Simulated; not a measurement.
Relaxing CaW3

Method: DFT PBE, scalar-relativistic, plane waves, PAW. Cutoff 420 eV, Γ-centred k mesh, Gaussian smearing, no spin polarisation in the final step.

CaW3 was placed on the A15 structure type (Pm-3n, No. 223), with Ca in place of Si, W in place of Cr, at a guessed volume.

```xyz
8
Lattice="5.4068 0.0000 0.0000 0.0000 5.4068 0.0000 0.0000 0.0000 5.4068" Properties=species:S:1:pos:R:3 pbc="T T T"
Ca    0.0000    0.0000    0.0000
Ca    2.7034    2.7034    2.7034
W     0.0000    2.7034    1.3517
W     0.0000    2.7034    4.0551
W     1.3517    0.0000    2.7034
W     4.0551    0.0000    2.7034
W     2.7034    4.0551    0.0000
W     2.7034    1.3517    0.0000
```

Cell and atoms relax at zero pressure; the relaxation can't lower the symmetry of the start. After a coarse first stage the cell is made exact in the group found at 0.06 Å.

Formation energies are uncorrected and refer to the elements' standard structures at the same level.

Question: Describe the relaxed structure.

Answer: It keeps Pm-3n (No. 223). The result has the A15 structure. Conventional cell: a = 5.249 Å. Ca has 12 W at 2.93 Å; W is coordinated by 2 W at 2.62 Å, 4 Ca at 2.93 Å and 8 W at 3.21 Å.

Space group Pm-3n (No. 223). a = 5.249 Å, b = 5.249 Å, c = 5.249 Å, α = 90.00°, β = 90.00°, γ = 90.00°
```json
{"atom": "Ca", "site": "2a", "symmetry": "m-3.", "x": "0.0000", "y": "0.0000", "z": "0.0000"}
{"atom": "W", "site": "6c", "symmetry": "-4m.2", "x": "0.0000", "y": "0.5000", "z": "0.2500"}
```

Question: What are its volume, energy, density and gap?

Answer: The volume per atom is 18.07 Å³. The density is 13.59 g/cm³, the energy over the elements is 1.07 eV/atom and the gap on the 8×8×8 mesh is 0 eV (a metal).

The final run used a 8×8×8 mesh on its 8-atom cell and 0.10 eV smearing. The k mesh leaves about 4 meV/atom of noise in metals. Spin–orbit coupling is left out. A later test with randomly moved atoms lowered the energy by 217 meV/atom on a coarse mesh, so it isn't stable against such moves and is likely a saddle point held by symmetry.

Cost: 5 runs of about 17 core-minutes in all, on Arm Neoverse V1 (shared hosts).